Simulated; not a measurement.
# antiNiAs-structured GdN

Level of theory: DFT, PBE, scalar-relativistic, collinear spin; plane waves to 420 eV with PAW datasets, Γ-centred 10×10×8 mesh, 0.05 eV Gaussian smearing. The datasets are the program's generated set soft_2.

```
Gd N
1.0
     3.43709    0.00000    0.00000
    -1.71854    2.97660    0.00000
     0.00000    0.00000    5.96507
Gd N
2 2
Direct
  0.33333 0.66667 0.25000
  0.66667 0.33333 0.75000
  0.00000 0.00000 0.00000
  0.00000 0.00000 0.50000
```

This is a trial structure; measured cells of the compound in the Crystallography Open Database are in space group Fm-3m (rock salt).

Magnetic state: ferromagnetic, site spin moments Gd 6.85; N -0.08 μB.

The geometry was relaxed with PBE and stays fixed; the gap of the first row includes a band path, the others are on their meshes. A negative pressure means that the level wants a smaller cell.

```csv
level,k-mesh,gap (eV),P (GPa),largest spin moment (μB),f electrons (Löwdin),rough cost (core-min)
PBE,10×10×8,metal,0.0,6.85,7.12,–
```

Q: One more run on this cell gave a gap of zero (metallic), a pressure of -0.2 GPa, a largest spin moment of 6.61 μB. Which level was it?
A. PBE with spin–orbit coupling, moments started along [001] (10×10×8)
B. LDA (10×10×8)
C. PBEsol (10×10×8)
D. r²SCAN (10×10×8, 500 eV)

A: A.

Q: One more run on this cell gave a gap of zero (metallic), a pressure of -5.6 GPa, a largest spin moment of 6.85 μB. Which level was it?
A. PBEsol (10×10×8)
B. PBE with spin–orbit coupling, moments started along [001] (10×10×8)
C. r²SCAN (10×10×8, 500 eV)
D. LDA (10×10×8)

A: A.

The levels offered and not asked for:
```json
{"level": "r²SCAN", "k-mesh": "10×10×8, 500 eV", "gap (eV)": "metal", "P (GPa)": "-1.2", "largest spin moment (μB)": "6.92", "f electrons (Löwdin)": "7.08", "rough cost (core-min)": "1.3"}
{"level": "LDA", "k-mesh": "10×10×8", "gap (eV)": "metal", "P (GPa)": "-9.5", "largest spin moment (μB)": "6.84", "f electrons (Löwdin)": "7.13", "rough cost (core-min)": "–"}
```

**Reading the ladder.**

To first order a pressure P at this geometry moves the equilibrium volume by ΔV/V ≈ P/B0, with B0 = 141 GPa from PBE's equation of state: r²SCAN −1.19/141.0 = −0.8 %, about 15.1 Å³/atom; PBEsol −5.57/141.0 = −3.9 %, about 14.7 Å³/atom; LDA −9.50/141.0 = −6.7 %, about 14.2 Å³/atom (from 15.26). These are estimates, not relaxations, and those over 6 % overshoot where the cell shrinks, since it stiffens.

The pressures rise from LDA over PBEsol to PBE. The gradient terms favour an uneven density and so weaken the binding; PBEsol's are smaller than PBE's, and LDA has none.

Site moments are integrated over atomic spheres, and over Gaussian weights of 0.5 Å with spin–orbit coupling, which catches less, so rows with and without it don't compare exactly; the coupling itself also lowers spin moments.

Exchange splits the half-filled 4f shell away from the Fermi level; the metal comes from a small overlap of other bands, which can be the functional's gap error. The run wasn't fully tested for a lower electronic state.

Levels after the first row that show no cost went on from its state.

Pressures are a third of the stress tensor's trace; costs are rough, on shared cores (Arm Neoverse V2).
